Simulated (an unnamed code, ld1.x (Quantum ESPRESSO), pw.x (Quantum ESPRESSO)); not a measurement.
**Equation-of-state test of one PAW potential (arsenic)**

- Element: As (Z = 33)
- Generator: ld1.x (Quantum ESPRESSO) 7.5
- Type: PAW
- Functional: PBE
- Relativity: scalar-relativistic
- Frozen core: [Ar] 3d10
- Valence charge: 5
- Reference configuration: 4s2 4p3
- Partial waves: 4s (bound): rcut 1.45, rcutus 1.70 bohr; 4s channel at -0.15 Ry: rcut 1.45, rcutus 1.70 bohr; 4p (bound): rcut 1.80, rcutus 2.40 bohr; 4p channel at 3.35 Ry: rcut 1.80, rcutus 2.40 bohr; 4d channel at 0.35 Ry: rcut 1.50, rcutus 1.90 bohr; 4d channel at 2.8 Ry: rcut 1.50, rcutus 1.90 bohr
- Local potential: all-electron potential smoothed inside 1.30 bohr (lloc = -1)
- Core correction: Bessel-smoothed model core inside 1.40 bohr
- Augmentation charge: PSQ, radius 1.25 bohr

Atomic tests: cutoffs needed: 10 Ry and 15 Ry (the cutoffs (Ry, on a coarse ladder) from which the occupation-weighted sum of valence levels, in a spherical-Bessel basis at the reference potential, stays within 10 and 1 mRy of its value at 400 Ry); ghost test: no extra level below or beside the all-electron valence levels (s, p, d, f tested) (spherical-Bessel basis up to 400 Ry, 20 bohr box); largest excitation error: -514 meV (all-electron minus pseudo) for 4s1 4p0, out of 7 test configurations.

Crystal test: sc As in pw.x 7.5, no spin, 12³ k-points, Fermi–Dirac smearing 0.01 Ry, cutoffs 40/400 Ry. The reference is all-electron LAPW (unnamed code) with the same functional, mesh and smearing; V0 and B0 come from Birch–Murnaghan fits to the pressures at five volumes. Errors are pseudo minus all-electron; Δ is the rms difference of the E(V) curves that follow from these fits, minima aligned, over ±6 % about the mean V0. Mesh and smearing are coarse, so the numbers serve the comparison and aren't converged zero-temperature values; the lattice is a test structure that the element need not adopt.

```csv
V (Å³/atom),P all-electron (GPa),P pseudo (GPa)
19.489,3.99,3.39
20.002,1.74,1.16
20.515,-0.24,-0.78
21.028,-1.98,-2.49
21.541,-3.51,-3.99
```

All-electron: a0 = 2.735 Å (V0 = 20.45 Å³/atom), B0 = 75.1 GPa.

Pseudopotential: mean pressure error (GPa): -0.55; a0 (Å): 2.728; a0 error (%): -0.24; B0 error (%): +1.4; Δ (meV/atom): 2.5.

**Question.** At the middle volume, how do free energy and pressure move when the wave cutoff is lowered (ecutrho held at 400 Ry)?

**Answer.**

```json
{"cutoff (Ry)": "18", "shift of F (meV/atom)": "+16.2", "shift of P (GPa)": "+0.25"}
{"cutoff (Ry)": "24", "shift of F (meV/atom)": "+9.3", "shift of P (GPa)": "+0.00"}
{"cutoff (Ry)": "32", "shift of F (meV/atom)": "+2.3", "shift of P (GPa)": "+0.00"}
```

The run at the middle volume (84 k-points, 6 iterations) took about 9 s on one core of a shared host (Neoverse-V1, 32 threads, 247 GiB, load 22).
